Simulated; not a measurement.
Computed with DFT PBE, scalar-relativistic, plane waves, PAW. All cells share a 420 eV cutoff and Γ-centred k meshes spaced at most about 0.3 Å⁻¹ (about 0.25 or finer for metals, 2π included). No spin polarisation.

These are static total energies at zero pressure.

Question: Which of these relaxed structures of In₅Sb is the lowest in energy?
A. Space group R32 (No. 155), trigonal, a = 5.857 Å, c = 16.950 Å. In on a site of symmetry 2 has 10 In at 3.37–3.47 Å and 2 Sb at 3.43 Å; around In on a site of symmetry 3 lie 3 Sb at 3.38 Å and 9 In at 3.38–3.47 Å; Sb has 12 In at 3.38–3.43 Å.
B. Space group I4/mcm (No. 140), tetragonal, a = 6.950 Å, c = 14.691 Å. In on a site of symmetry m is surrounded by 3 In at 3.03–3.21 Å and 2 Sb at 3.20 Å; In on a site of symmetry 4/m has 8 In at 3.21 Å and 2 Sb at 3.67 Å; Sb is surrounded by 8 In at 3.20 Å and 2 In at 3.67 Å.
C. Space group R-3m (No. 166), trigonal, a = 6.532 Å, c = 16.549 Å. In on a site of symmetry 2/m is surrounded by 6 In at 3.20–3.27 Å and 2 Sb at 3.27 Å; around In on a site of symmetry 3m lie 1 Sb at 2.94 Å and 3 In at 3.20 Å; around Sb lie 2 In at 2.94 Å and 6 In at 3.27 Å.

Answer: A. The next of these, B, lies 28 meV/atom higher. Counting In atoms around Sb (those within 1.25 times the shortest such distance or 1.15 times the sum of covalent radii, 1.27 where that leaves under three; a plus sign parts nearer from farther groups; the shortest distance is added where it exceeds 1.18 times the sum of covalent radii): A has Sb 12 from 3.4 Å; B has Sb 8+2; C has Sb 2+6. All come from invented guesses. The lowest form computed isn't among them: it has space group P-1 (No. 2), 27.9 Å³/atom and lies 9 meV/atom below the best shown.

The k mesh leaves some 4 meV/atom of noise in the energy of each metallic cell. These runs have no spin–orbit coupling, which can matter for Sb. Cells relaxed within their symmetry can be saddle points. Some candidate types were left out of the draw beforehand, so a known form may be missing.
